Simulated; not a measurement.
# ThAs (rocksalt): other levels of theory at one geometry

An exercise on one series of results from a longer session: the logs are not shown, and one member is left open.

Program: an electronic-structure code. Level of theory: DFT at several levels, plane waves, PAW. These are calculated values, not measurements.

## Starting point

It takes space group Fm-3m (No. 225, cubic). The conventional cell has a = 6.010 Å, b = 6.010 Å, c = 6.010 Å, α = 90.00°, β = 90.00°, γ = 90.00°. Th (site symmetry m-3m) has 6 As at 3.01 Å as nearest neighbours. As (site symmetry m-3m) is surrounded by 6 Th at 3.01 Å.

Coordinates:

```cif
data_structure
_symmetry_space_group_name_H-M 'P 1'
_symmetry_Int_Tables_number 1
_cell_length_a 4.2498
_cell_length_b 4.2498
_cell_length_c 4.2498
_cell_angle_alpha 60.000
_cell_angle_beta 60.000
_cell_angle_gamma 60.000
_cell_volume 54.27
loop_
_atom_site_label
_atom_site_type_symbol
_atom_site_fract_x
_atom_site_fract_y
_atom_site_fract_z
_atom_site_occupancy
Th1 Th 0.50000 0.50000 0.50000 1
As1 As 0.00000 0.00000 0.00000 1
```

This cell comes from an earlier session at PBE: 27.137 Å³/atom at 0.00 GPa, on a 10×10×10 mesh, a metal on this mesh.

Levels to run: PBE+SOC; r²SCAN; PBEsol; LDA; HSE06. Hardware: 2 threads of an x86-64 CPU, shared host.

The first run:

File input.yaml:

```yaml
crystal:
  lattice:
    - [0.0, 3.0050486522, 3.0050486522]
    - [3.0050486522, 0.0, 3.0050486522]
    - [3.0050486522, 3.0050486522, 0.0]
  atoms:
    - { symbol: Th, position: [0.5, 0.5, 0.5] }
    - { symbol: As, position: [0.0, 0.0, 0.0] }
basis:
  ecutwfc: 420
  ecutrho_ratio: 4
kpoints:
  mp_grid: { grid: [10, 10, 10] }
hamiltonian:
  xc: pbe
scf:
  occupations: { method: gaussian, width: 0.05 }
output:
  forces: true
  stress: true
  eigenvalues: true
  populations: true
  hubbard: { sites: [{ species: Th, l: f }] }
  dos: { projected: true, de: 0.02 }
magnetization:
  noncollinear: true
  spin_orbit: true
```

Steps of the session up to this table: PBE+SOC; r²SCAN; PBEsol; LDA; HSE06.

One of the session's tables, all rows but one given; the rest of the session is left out.

```
  level  pressure (GPa)
    PBE             0.0
    LDA            -5.0
 PBEsol            -3.3
PBE+SOC            -0.2
 r²SCAN               ?
  HSE06            -1.4
```

**Question.** Estimate the row for r²SCAN.

**Answer.** pressure (GPa): 0.1. In the column «pressure (GPa)» it is the highest.

The pressure runs from -5.0 GPa (LDA) to 0.1 GPa (r²SCAN); a negative pressure means that level wants a smaller cell, a positive one a larger cell. Total energies of different levels have different zeros and can't be compared.

To keep in mind: Warnings in the runs' records: stress scf threshold loose, filled band counts differ across k points, stress exchange threshold loose.

Wall times with 2 atoms in the input: PBEsol single point, 2.4 s; LDA single point, 2.6 s; r2SCAN single point, 5.8 s; PBE single point with spin-orbit coupling, 14 s; PBE single point, 14 s; HSE06 single point, 59 s. They ran on 2 threads (processor not recorded). The times give a sense of scale, and aren't a controlled comparison. The program was a development build.
